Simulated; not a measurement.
## LiBH4: from a guess to a relaxed structure

Level of theory: DFT PBE, scalar-relativistic, plane waves, PAW. Cutoff 420 eV, Gaussian smearing, Γ-centred meshes. Cell and atoms relax first on a coarse mesh and then on a finer one. In between, the cell is made exact in the group found at 0.06 Å. In metals the finer mesh still leaves noise of several meV/atom or more. The steps can't lower the symmetry of their start. No spin polarisation.

The cell of LiBH4 is invented: perovskite family, Dion-Jacobson layers, n = 1 (P4/mmm, No. 123) (A site Li; B site B; X site H). The dimensions are guesses.

```
Li B H
1.0
     3.36600    0.00000    0.00000
     0.00000    3.36600    0.00000
     0.00000    0.00000    5.84949
Li B H
1 1 4
Direct
  0.50000 0.50000 0.50000
  0.00000 0.00000 0.00000
  0.00000 0.00000 0.70938
  0.50000 0.00000 0.00000
  0.00000 0.50000 0.00000
  0.00000 0.00000 0.29062
```

The zero of energy is the elements' standard structures at the same level (H₂ as a molecule); no fitted shifts are applied.

Question: What does it relax into?

Answer: The symmetry stays P4/mmm (No. 123). The volume per atom shrinks by 40.8 %, from 11.0 to 6.5 Å³. The shortest distance goes from 1.68 Å (B–H) to 1.39 Å (B–H). The energy falls by about 0.36 eV/atom (the start's value is from the coarse mesh). Conventional cell: a = 2.787 Å, c = 5.051 Å. Li is surrounded by 8 H at 2.27 Å; around B lie 6 H at 1.39 Å; H on a site of symmetry 4mm is surrounded by 1 B at 1.39 Å, 4 H at 1.97 Å, 1 H at 2.27 Å and 4 Li at 2.27 Å; H on a site of symmetry mmm has 2 B at 1.39 Å.

Space group P4/mmm (No. 123). a = 2.787 Å, b = 2.787 Å, c = 5.051 Å, α = 90.00°, β = 90.00°, γ = 90.00°
| atom | site | symmetry | x | y | z |
| --- | --- | --- | --- | --- | --- |
| Li | 1d | 4/mmm | 0.5000 | 0.5000 | 0.5000 |
| B | 1a | 4/mmm | 0.0000 | 0.0000 | 0.0000 |
| H | 2g | 4mm | 0.0000 | 0.0000 | 0.7245 |
| H | 2f | mmm. | 0.5000 | 0.0000 | 0.0000 |

Question: Give its energy and gap.

Answer: The energy over the elements is +0.21 eV/atom and the gap on the 14×14×8 mesh of the 6-atom cell is 0 eV (a metal).

It can't be a ground state, since the elements alone are lower.

The last run used Gaussian smearing of 0.10 eV. Weakly bound directions are ill-defined at this level, which has no dispersion term. With hydrogen, zero-point motion can shift formation energies by some tens of meV/atom. Symmetry constrained the relaxation, so the result can be a saddle point. In all, the 3 runs took 29 s on 1 thread of Intel(R) Xeon(R) Platinum 8488C (Sapphire Rapids), with other jobs on the host.
